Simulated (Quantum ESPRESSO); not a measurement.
# MoSe2 (Fm-3m) in Quantum ESPRESSO: notebook, part 2 of 2

Quantum ESPRESSO 7.5. Earlier steps stand in the parts before.

### Step 3. Single point, LDA+U, collinear spin, ferromagnetic start

File pw.in:

```
&CONTROL
  calculation = 'scf'
  prefix = 'pwscf'
  outdir = './tmp'
  pseudo_dir = './pseudo'
  tprnfor = .true.
  disk_io = 'low'
/
&SYSTEM
  ibrav = 0
  nat = 3
  ntyp = 2
  ecutwfc = 45
  ecutrho = 360
  nbnd = 23
  occupations = 'smearing'
  smearing = 'gaussian'
  degauss = 0.00367493
  nspin = 2
  starting_magnetization(1) = 0.1429
  starting_magnetization(2) = 0
  nosym = .true.
  starting_ns_eigenvalue(1,1,1) = 0
  starting_ns_eigenvalue(2,1,1) = 0
  starting_ns_eigenvalue(3,1,1) = 0
  starting_ns_eigenvalue(4,1,1) = 1
  starting_ns_eigenvalue(5,1,1) = 1
  starting_ns_eigenvalue(1,2,1) = 0
  starting_ns_eigenvalue(2,2,1) = 0
  starting_ns_eigenvalue(3,2,1) = 0
  starting_ns_eigenvalue(4,2,1) = 0
  starting_ns_eigenvalue(5,2,1) = 0
/
&ELECTRONS
  conv_thr = 7.5d-07
  electron_maxstep = 100
  mixing_beta = 0.7
  mixing_ndim = 20
/
ATOMIC_SPECIES
Mo    95.9500 mo_lda_v1.uspp.F.UPF
Se    78.9710 se_lda_v1.uspp.F.UPF
CELL_PARAMETERS angstrom
   0.0000000000    3.1517408900    3.1517408900
   3.1517408900    0.0000000000    3.1517408900
   3.1517408900    3.1517408900    0.0000000000
ATOMIC_POSITIONS crystal
Mo     0.0000000000    0.0000000000    0.0000000000
Se     0.2500000000    0.2500000000    0.2500000000
Se     0.7500000000    0.7500000000    0.7500000000
K_POINTS automatic
5 5 5 0 0 0
HUBBARD {ortho-atomic}
U Mo-4d 4.0
```

File pp_density.in:

```
&INPUTPP
  prefix = 'pwscf'
  outdir = './tmp'
  filplot = 'density.dat'
  plot_num = 0
/
&PLOT
  nfile = 1
  filepp(1) = 'density.dat'
  iflag = 3
  output_format = 6
  fileout = 'density.cube'
/
```

File pp_potential.in:

```
&INPUTPP
  prefix = 'pwscf'
  outdir = './tmp'
  filplot = 'potential.dat'
  plot_num = 11
/
&PLOT
  nfile = 1
  filepp(1) = 'potential.dat'
  iflag = 3
  output_format = 6
  fileout = 'potential.cube'
/
```

File pp_spin.in:

```
&INPUTPP
  prefix = 'pwscf'
  outdir = './tmp'
  filplot = 'spin.dat'
  plot_num = 6
/
&PLOT
  nfile = 1
  filepp(1) = 'spin.dat'
  iflag = 3
  output_format = 6
  fileout = 'spin.cube'
/
```

Potentials or basis: GBRV 1.5 LDA.

Run with:

```console
> OMP_NUM_THREADS=1 mpirun -n 2 pw.x -nk 2 -in pw.in > pw.out
> OMP_NUM_THREADS=1 mpirun -n 1 pp.x -in pp_density.in > pp_density.out
> OMP_NUM_THREADS=1 mpirun -n 1 pp.x -in pp_potential.in > pp_potential.out
> OMP_NUM_THREADS=1 mpirun -n 1 pp.x -in pp_spin.in > pp_spin.out
```

pw.out:

```text
This program is part of the open-source Quantum ESPRESSO suite
     for quantum simulation of materials; please cite
[... 10 lines left out ...]
     --------------------
     sticks:   dense  smooth     PW     G-vecs:    dense   smooth      PW
     Sum        1765     871    265                48767    17153    2891

     Using Slab Decomposition

     bravais-lattice index     =            0
     lattice parameter (alat)  =       8.4230  a.u.
     unit-cell volume          =     422.5500 (a.u.)^3
     number of atoms/cell      =            3
     number of atomic types    =            2
     number of electrons       =        26.00
     number of Kohn-Sham states=           23
     kinetic-energy cutoff     =      45.0000  Ry
     charge density cutoff     =     360.0000  Ry
     scf convergence threshold =      7.5E-07
     mixing beta               =       0.7000
     number of iterations used =           20  plain     mixing
     Exchange-correlation= SLA  PZ   NOGX NOGC
                           (   1   1   0   0   0   0   0)
     Hubbard projectors: ortho-atomic
     Hubbard parameters of DFT+U (Dudarev formulation) in eV:
     U(Mo-4d) =  4.0000

     Internal variables: lda_plus_u =T, lda_plus_u_kind = 0

     Internal variables: orbital_resolved =F, hub_pot_fix =F, apply_U = F

     celldm(1)=   8.422953  celldm(2)=   0.000000  celldm(3)=   0.000000
     celldm(4)=   0.000000  celldm(5)=   0.000000  celldm(6)=   0.000000

     crystal axes: (cart. coord. in units of alat)
               a(1) = (   0.000000   0.707107   0.707107 )
               a(2) = (   0.707107   0.000000   0.707107 )
               a(3) = (   0.707107   0.707107   0.000000 )

     reciprocal axes: (cart. coord. in units 2 pi/alat)
               b(1) = ( -0.707107  0.707107  0.707107 )
               b(2) = (  0.707107 -0.707107  0.707107 )
               b(3) = (  0.707107  0.707107 -0.707107 )

     PseudoPot. # 1 for Mo read from file:
     mo_lda_v1.uspp.F.UPF
     Pseudo is Ultrasoft + core correction, Zval = 14.0
     Generated by new atomic code, or converted to UPF format
     Using radial grid of  889 points,  6 beta functions with:
                l(1) =   0
                l(2) =   0
                l(3) =   1
                l(4) =   1
                l(5) =   2
                l(6) =   2
     Q(r) pseudized with  6 coefficients,  rinner =    1.000   1.000   1.000
                                                       1.000   1.000

     PseudoPot. # 2 for Se read from file:
     se_lda_v1.uspp.F.UPF
     Pseudo is Ultrasoft + core correction, Zval =  6.0
     Generated by new atomic code, or converted to UPF format
[... 211 lines left out ...]
      -0.000  0.000  0.000  0.000 -0.000
[... 6 lines left out ...]
     eigenvectors (columns):
       1.000  0.000  0.000  0.000  0.000
       0.000  1.000  0.000  0.000  0.000
       0.000  0.000  1.000  0.000  0.000
       0.000  0.000  0.000  1.000  0.000
       0.000  0.000  0.000  0.000  1.000
     occupation matrix ns (before diag.):
       0.000  0.000  0.000  0.000  0.000
       0.000  0.000  0.000  0.000  0.000
       0.000  0.000  0.000  0.000  0.000
       0.000  0.000  0.000  0.000  0.000
       0.000  0.000  0.000  0.000  0.000

     Number of occupied Hubbard levels =    2.0000

     Threshold (ethr) on eigenvalues was too large:
     Diagonalizing with lowered threshold

     Davidson diagonalization with overlap
     ethr =  1.64E-04,  avg # of iterations =  2.6

     negative rho (up, down):  0.000E+00 8.690E-04
[... 91 lines left out ...]
     iteration #  9     ecut=    45.00 Ry     beta= 0.70
     Davidson diagonalization with overlap
     ethr =  1.34E-08,  avg # of iterations =  3.1

     negative rho (up, down):  0.000E+00 1.344E-03

     Magnetic moment per site  (integrated on atomic sphere of radius R)
     atom   1 (R=0.253)  charge= 11.5527  magn=  2.1109
     atom   2 (R=0.253)  charge=  4.3454  magn= -0.1973
     atom   3 (R=0.253)  charge=  4.3456  magn= -0.1972

     End of self-consistent calculation

     =================== HUBBARD OCCUPATIONS ===================
     ------------------------ ATOM    1 ------------------------
     Tr[ns(  1)] (up, down, total) =   3.76670  1.08125  4.84795
     Atomic magnetic moment for atom   1 =   2.68545
     SPIN  1
     eigenvalues:
       0.613  0.613  0.613  0.964  0.964
     eigenvectors (columns):
       0.000  0.000  0.000  0.190 -0.982
       0.640 -0.583  0.501 -0.000  0.000
      -0.576 -0.795 -0.188 -0.000 -0.000
      -0.000 -0.000  0.000  0.982  0.190
      -0.508  0.168  0.845 -0.000  0.000
     occupation matrix ns (before diag.):
       0.964 -0.000  0.000 -0.000 -0.000
      -0.000  0.613  0.000 -0.000  0.000
[... 6 lines left out ...]
     eigenvectors (columns):
       0.006 -1.000 -0.000  0.000  0.000
      -0.000 -0.000  0.426 -0.834 -0.350
      -0.000  0.000 -0.387 -0.517  0.763
      -1.000 -0.006 -0.000  0.000 -0.000
       0.000 -0.000 -0.818 -0.190 -0.543
     occupation matrix ns (before diag.):
       0.056 -0.000  0.000  0.000 -0.000
      -0.000  0.323  0.000 -0.000  0.000
       0.000  0.000  0.323 -0.000 -0.000
       0.000 -0.000 -0.000  0.056 -0.000
      -0.000  0.000 -0.000 -0.000  0.323

     Number of occupied Hubbard levels =    4.8479

     Number of k-points >= 100: set verbosity='high' to print the bands.

     the Fermi energy is    10.5230 ev

!    total energy              =    -225.62225191 Ry
     estimated scf accuracy    <       0.00000063 Ry
     smearing contrib. (-TS)   =      -0.00012466 Ry
     internal energy E=F+TS    =    -225.62212725 Ry

     The total energy is F=E-TS. E is the sum of the following terms:
     one-electron contribution =     -53.37532877 Ry
     hartree contribution      =      37.72828107 Ry
     xc contribution           =     -77.84187662 Ry
     ewald contribution        =    -132.36010646 Ry
     Hubbard energy            =       0.22690354 Ry

     total magnetization       =     2.19 Bohr mag/cell
     absolute magnetization    =     3.11 Bohr mag/cell

     convergence has been achieved in   9 iterations

     negative rho (up, down):  0.000E+00 1.344E-03

     Forces acting on atoms (cartesian axes, Ry/au):

     atom    1 type  1   force =    -0.00000036   -0.00000025    0.00000000
     atom    2 type  2   force =     0.00000149   -0.00000102   -0.00000036
     atom    3 type  2   force =    -0.00000113    0.00000127    0.00000036

     Total force =     0.000003     Total SCF correction =     0.000022
     SCF correction compared to forces is large: reduce conv_thr to get better values

=------------------------------------------------------------------------------=
   JOB DONE.
=------------------------------------------------------------------------------=
```

pp_density.out:

```text
This program is part of the open-source Quantum ESPRESSO suite
     for quantum simulation of materials; please cite
         "P. Giannozzi et al., J. Phys.:Condens. Matter 21 395502 (2009);
         "P. Giannozzi et al., J. Phys.:Condens. Matter 29 465901 (2017);
         "P. Giannozzi et al., J. Chem. Phys. 152 154105 (2020);
     in publications or presentations arising from this work. More details at

     IMPORTANT: XC functional enforced from input :
     Exchange-correlation= PZ
                           (   1   1   0   0   0   0   0)
     Any further DFT definition will be discarded
     Please, verify this is what you really want

     G-vector sticks info
     --------------------
     sticks:   dense  smooth     PW     G-vecs:    dense   smooth      PW
     Sum        1765     871    265                48767    17153    2891

     Using Slab Decomposition

     negative rho (up, down):  0.000E+00 1.344E-03

     Calling punch_plot, plot_num =   0
     Writing data to file  density.dat
     Reading data from file  density.dat

     Writing data to be plotted to file density.cube
     Plot Type: 3D                     Output format: Gaussian cube

=------------------------------------------------------------------------------=
   JOB DONE.
=------------------------------------------------------------------------------=
```

Wall time 56 s (2 MPI ranks of Arm Neoverse V2, shared host); peak memory 0.44 GiB.

What came out:

| Quantity | Value |
| --- | --- |
| Free energy | -3069.7471 eV |
| Band gap on the k mesh | none (metal or under the smearing width) |
| Net moment | 2.19 μB per cell |
| Absolute moment | 3.11 μB per cell |
| Site moments | Mo +2.11; Se -0.20 μB |
| Valence electrons inside the program's atomic spheres | Mo 11.55; Se 4.35 |

Levels at points of the mesh, in eV from the Fermi level:
Spin up:
```
           k point  band 12  band 13  band 14  band 15  band 16  band 17
(0.00, 0.00, 0.00)    -0.61    -0.61    -0.61     2.25     2.25     2.25
```
Spin down:
```csv
k point,band 10,band 11,band 12,band 13,band 14,band 15
"(0.00, 0.00, 0.00)",-0.67,-0.67,-0.67,1.19,1.19,3.91
```

Eigenvalues of the final occupation matrices:
```
   site  spin  trace               eigenvalues
Mo 1 4d     1   3.77  0.61 0.61 0.61 0.96 0.96
Mo 1 4d     2   1.08  0.06 0.06 0.32 0.32 0.32
```

Caveat: the k mesh is coarse.

### Step 4. Single point, LDA+U, collinear spin, antiferromagnetic start

File pw.in:

```
&CONTROL
  calculation = 'scf'
  prefix = 'pwscf'
  outdir = './tmp'
  pseudo_dir = './pseudo'
  tprnfor = .true.
  disk_io = 'nowf'
/
&SYSTEM
  ibrav = 0
  nat = 6
  ntyp = 4
  ecutwfc = 45
  ecutrho = 360
  nbnd = 39
  occupations = 'smearing'
  smearing = 'gaussian'
  degauss = 0.00367493
  nspin = 2
  starting_magnetization(1) = 0.1429
  starting_magnetization(2) = 0
  starting_magnetization(3) = -0.1429
  starting_magnetization(4) = -0
  nosym = .true.
  starting_ns_eigenvalue(1,1,1) = 0
  starting_ns_eigenvalue(2,1,1) = 0
  starting_ns_eigenvalue(3,1,1) = 0
  starting_ns_eigenvalue(4,1,1) = 1
  starting_ns_eigenvalue(5,1,1) = 1
  starting_ns_eigenvalue(1,2,1) = 0
  starting_ns_eigenvalue(2,2,1) = 0
  starting_ns_eigenvalue(3,2,1) = 0
  starting_ns_eigenvalue(4,2,1) = 0
  starting_ns_eigenvalue(5,2,1) = 0
  starting_ns_eigenvalue(1,1,3) = 0
  starting_ns_eigenvalue(2,1,3) = 0
  starting_ns_eigenvalue(3,1,3) = 0
  starting_ns_eigenvalue(4,1,3) = 0
  starting_ns_eigenvalue(5,1,3) = 0
  starting_ns_eigenvalue(1,2,3) = 0
  starting_ns_eigenvalue(2,2,3) = 0
  starting_ns_eigenvalue(3,2,3) = 0
  starting_ns_eigenvalue(4,2,3) = 1
  starting_ns_eigenvalue(5,2,3) = 1
/
&ELECTRONS
  conv_thr = 1.5d-06
  electron_maxstep = 100
  mixing_beta = 0.7
  mixing_ndim = 20
/
ATOMIC_SPECIES
Mo1   95.9500 mo_lda_v1.uspp.F.UPF
Se1   78.9710 se_lda_v1.uspp.F.UPF
Mo2   95.9500 mo_lda_v1.uspp.F.UPF
Se2   78.9710 se_lda_v1.uspp.F.UPF
CELL_PARAMETERS angstrom
  -3.1517408900   -3.1517408900   -6.3034817800
   3.1517408900   -3.1517408900    0.0000000000
  -3.1517408900   -3.1517408900    0.0000000000
ATOMIC_POSITIONS crystal
Mo1    0.0000000000    0.0000000000    0.0000000000
Se1    0.7500000000    0.0000000000    0.7500000000
Se1    0.2500000000    0.0000000000    0.2500000000
Mo2    0.5000000000    0.5000000000    0.0000000000
Se2    0.2500000000    0.5000000000    0.7500000000
Se2    0.7500000000    0.5000000000    0.2500000000
K_POINTS automatic
5 5 5 0 0 0
HUBBARD {ortho-atomic}
U Mo1-4d 4.0
U Mo2-4d 4.0
```

Potentials or basis: GBRV 1.5 LDA.

Run with:

```console
> OMP_NUM_THREADS=1 mpirun -n 2 pw.x -nk 2 -in pw.in > pw.out
```

pw.out:

```text
This program is part of the open-source Quantum ESPRESSO suite
     for quantum simulation of materials; please cite
[... 10 lines left out ...]
     --------------------
     sticks:   dense  smooth     PW     G-vecs:    dense   smooth      PW
     Sum        3523    1749    515                97455    34399    5511

     Using Slab Decomposition

     bravais-lattice index     =            0
     lattice parameter (alat)  =      14.5890  a.u.
     unit-cell volume          =     845.1000 (a.u.)^3
     number of atoms/cell      =            6
     number of atomic types    =            4
     number of electrons       =        52.00
     number of Kohn-Sham states=           39
     kinetic-energy cutoff     =      45.0000  Ry
     charge density cutoff     =     360.0000  Ry
     scf convergence threshold =      1.5E-06
     mixing beta               =       0.7000
     number of iterations used =           20  plain     mixing
     Exchange-correlation= SLA  PZ   NOGX NOGC
                           (   1   1   0   0   0   0   0)
     Hubbard projectors: ortho-atomic
     Hubbard parameters of DFT+U (Dudarev formulation) in eV:
     U(Mo1-4d) =  4.0000
     U(Mo2-4d) =  4.0000

     Internal variables: lda_plus_u =T, lda_plus_u_kind = 0

     Internal variables: orbital_resolved =F, hub_pot_fix =F, apply_U = F

     celldm(1)=  14.588982  celldm(2)=   0.000000  celldm(3)=   0.000000
     celldm(4)=   0.000000  celldm(5)=   0.000000  celldm(6)=   0.000000

     crystal axes: (cart. coord. in units of alat)
               a(1) = (  -0.408248  -0.408248  -0.816497 )
               a(2) = (   0.408248  -0.408248   0.000000 )
               a(3) = (  -0.408248  -0.408248   0.000000 )

     reciprocal axes: (cart. coord. in units 2 pi/alat)
               b(1) = (  0.000000 -0.000000 -1.224745 )
               b(2) = (  1.224745 -1.224745  0.000000 )
               b(3) = ( -1.224745 -1.224745  1.224745 )

     PseudoPot. # 1 for Mo read from file:
     mo_lda_v1.uspp.F.UPF
     Pseudo is Ultrasoft + core correction, Zval = 14.0
     Generated by new atomic code, or converted to UPF format
     Using radial grid of  889 points,  6 beta functions with:
                l(1) =   0
                l(2) =   0
                l(3) =   1
                l(4) =   1
                l(5) =   2
                l(6) =   2
     Q(r) pseudized with  6 coefficients,  rinner =    1.000   1.000   1.000
                                                       1.000   1.000
[... 376 lines left out ...]

     Davidson diagonalization with overlap
     ethr =  1.56E-04,  avg # of iterations =  5.5

     negative rho (up, down):  7.544E-04 7.545E-04
[... 52 lines left out ...]
     total magnetization       =    -0.00 Bohr mag/cell
     absolute magnetization    =     5.28 Bohr mag/cell

     iteration #  6     ecut=    45.00 Ry     beta= 0.70
     Davidson diagonalization with overlap
     c_bands:  2 eigenvalues not converged
     ethr =  1.64E-07,  avg # of iterations =  9.2

     negative rho (up, down):  1.086E-03 1.084E-03

     total energy              =    -451.23004628 Ry
     estimated scf accuracy    <       0.00008467 Ry
[... 52 lines left out ...]
     iteration # 11     ecut=    45.00 Ry     beta= 0.70
     Davidson diagonalization with overlap
     ethr =  1.37E-08,  avg # of iterations =  2.8

     negative rho (up, down):  1.057E-03 1.057E-03

     Magnetic moment per site  (integrated on atomic sphere of radius R)
     atom   1 (R=0.146)  charge= 11.5416  magn=  1.9334
     atom   2 (R=0.146)  charge=  4.3457  magn= -0.0000
     atom   3 (R=0.146)  charge=  4.3458  magn= -0.0000
     atom   4 (R=0.146)  charge= 11.5417  magn= -1.9334
     atom   5 (R=0.146)  charge=  4.3457  magn=  0.0000
     atom   6 (R=0.146)  charge=  4.3457  magn=  0.0000

     End of self-consistent calculation

     =================== HUBBARD OCCUPATIONS ===================
     ------------------------ ATOM    1 ------------------------
     Tr[ns(  1)] (up, down, total) =   3.66018  1.18406  4.84424
     Atomic magnetic moment for atom   1 =   2.47612
     SPIN  1
     eigenvalues:
       0.542  0.588  0.588  0.967  0.975
     eigenvectors (columns):
       0.000  0.000 -0.000 -1.000  0.000
      -0.000 -0.946 -0.325 -0.000 -0.000
       0.000 -0.325  0.946 -0.000 -0.000
      -0.000 -0.000  0.000  0.000  1.000
       1.000 -0.000 -0.000  0.000  0.000
     occupation matrix ns (before diag.):
       0.967  0.000  0.000  0.000 -0.000
       0.000  0.588 -0.000 -0.000  0.000
[... 39 lines left out ...]
     eigenvectors (columns):
      -0.000 -0.000 -0.000  1.000  0.000
      -0.000 -0.934 -0.357 -0.000  0.000
       0.000 -0.357  0.934  0.000  0.000
      -0.000 -0.000 -0.000  0.000 -1.000
       1.000 -0.000 -0.000  0.000 -0.000
     occupation matrix ns (before diag.):
       0.967 -0.000  0.000 -0.000  0.000
      -0.000  0.588 -0.000 -0.000  0.000
       0.000 -0.000  0.588 -0.000 -0.000
      -0.000 -0.000 -0.000  0.975  0.000
       0.000  0.000 -0.000  0.000  0.542

     Number of occupied Hubbard levels =    9.6886

     Number of k-points >= 100: set verbosity='high' to print the bands.

     the Fermi energy is    10.4688 ev

!    total energy              =    -451.23008531 Ry
     estimated scf accuracy    <       0.00000081 Ry
     smearing contrib. (-TS)   =      -0.00018690 Ry
     internal energy E=F+TS    =    -451.22989842 Ry

     The total energy is F=E-TS. E is the sum of the following terms:
     one-electron contribution =    -106.65542896 Ry
     hartree contribution      =      75.31525294 Ry
     xc contribution           =    -155.63903200 Ry
     ewald contribution        =    -264.72021292 Ry
     Hubbard energy            =       0.46952253 Ry

     total magnetization       =    -0.00 Bohr mag/cell
     absolute magnetization    =     5.20 Bohr mag/cell

     convergence has been achieved in  11 iterations

     negative rho (up, down):  1.057E-03 1.057E-03

     Forces acting on atoms (cartesian axes, Ry/au):

     atom    1 type  1   force =    -0.00000037    0.00000183   -0.00001425
     atom    2 type  2   force =     0.00000181   -0.00000016    0.00000759
     atom    3 type  2   force =     0.00000032   -0.00000015   -0.00001373
     atom    4 type  3   force =    -0.00000035   -0.00000153    0.00002794
     atom    5 type  4   force =     0.00000066   -0.00000003   -0.00001537
     atom    6 type  4   force =    -0.00000207    0.00000005    0.00000782

     Total force =     0.000039     Total SCF correction =     0.000345
     SCF correction compared to forces is large: reduce conv_thr to get better values

=------------------------------------------------------------------------------=
   JOB DONE.
=------------------------------------------------------------------------------=
```

Wall time 3.8 min (2 MPI ranks of Arm Neoverse V2, shared host); peak memory 0.98 GiB.

What came out:

| Item | Value |
| --- | --- |
| Free energy | -6139.2981 eV |
| Band gap on the k mesh | none (metal or under the smearing width) |
| Net moment | 0.00 μB per cell |
| Absolute moment | 5.20 μB per cell |
| Site moments | Mo +1.93, -1.93; Se -0.00, +0.00 μB |
| Valence electrons inside the program's atomic spheres | Mo 11.54; Se 4.35 |

Eigenvalues of the final occupation matrices:
```csv
site,spin,trace,eigenvalues
Mo1 1 4d,1,3.66,0.54 0.59 0.59 0.97 0.98
Mo1 1 4d,2,1.18,0.07 0.07 0.35 0.35 0.35
Mo2 4 4d,1,1.18,0.07 0.07 0.35 0.35 0.35
Mo2 4 4d,2,3.66,0.54 0.59 0.59 0.97 0.98
```

Caveat: the k mesh is coarse. The state reached can hang on the start; a lower one may exist.

### Step 5. The runs side by side

| spin | fixed moment (μB) | moments locked | magnetic state asked for | formal shell electrons | SCF threshold | gap on the mesh (eV) | moment (μB) |
| --- | --- | --- | --- | --- | --- | --- | --- |
| collinear, zero start | 0.0 | total | nm_spin | 1 d2 | 7.5e-07 Ry | - | 0.00 |
| collinear, ferromagnetic start | - | none | fm | 1 d2 | 7.5e-07 Ry | none | 2.19 |
| collinear, antiferromagnetic start | - | none | afm_doubled | 1 d2, 4 d2 | 1.5e-06 Ry | none | 0.00 |

Alike in all rows: task single point; level LDA+U; potentials or basis GBRV 1.5 LDA; Mo d U = 4 eV; cell as given; k mesh 5 × 5 × 5; cutoff (eV) 612; smearing gaussian 0.05 eV.

Caveats: the total moment is fixed, so each spin has its own Fermi level (some runs).

Total energies depend on the potentials used, so only differences within one code and one set of settings carry meaning.
